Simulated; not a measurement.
The calculation used DFT PBE, scalar-relativistic, plane waves, PAW. Settings: cutoff 420 eV, Γ-centred meshes spaced at most about 0.3 Å⁻¹, and about 0.25 Å⁻¹ or finer for metals (2π included), Gaussian smearing. No spin polarisation.

These are static total energies at zero pressure.

**Question.** Order these relaxed structures of ScTi3N3 by energy, lowest first, with the energy over the lowest of them.
A.

Space group P4/mmm (No. 123). a = 4.352 Å, b = 4.352 Å, c = 4.190 Å, α = 90.00°, β = 90.00°, γ = 90.00°
| atom | site | symmetry | x | y | z |
| --- | --- | --- | --- | --- | --- |
| Sc | 1a | 4/mmm | 0.0000 | 0.0000 | 0.0000 |
| Ti | 1c | 4/mmm | 0.5000 | 0.5000 | 0.0000 |
| Ti | 2e | mmm. | 0.0000 | 0.5000 | 0.5000 |
| N | 2f | mmm. | 0.0000 | 0.5000 | 0.0000 |
| N | 1d | 4/mmm | 0.5000 | 0.5000 | 0.5000 |

B.

Space group P4/mmm (No. 123). a = 3.013 Å, b = 3.013 Å, c = 8.788 Å, α = 90.00°, β = 90.00°, γ = 90.00°
```csv
atom,site,symmetry,x,y,z
Sc,1b,4/mmm,0.0000,0.0000,0.5000
Ti,1a,4/mmm,0.0000,0.0000,0.0000
Ti,2h,4mm,0.5000,0.5000,0.2287
N,1c,4/mmm,0.5000,0.5000,0.0000
N,2g,4mm,0.0000,0.0000,0.2498
```

**Answer.** B (0 meV/atom), A (39 meV/atom). Counting N atoms around Sc and Ti (those within 1.25 times the shortest such distance or 1.15 times the sum of covalent radii, 1.27 where that leaves under three; a slash parts the counts of unlike sites): B has Sc 2, Ti 5/6; A has Sc 4, Ti 4/6. Both come from invented guesses. The lowest form computed isn't among them: it has space group P4/mmm (No. 123), 11.4 Å³/atom and lies 22 meV/atom below the best shown.

Cells relaxed within their symmetry can be saddle points. Some types were kept out of the candidates beforehand, so the set may lack a known form.
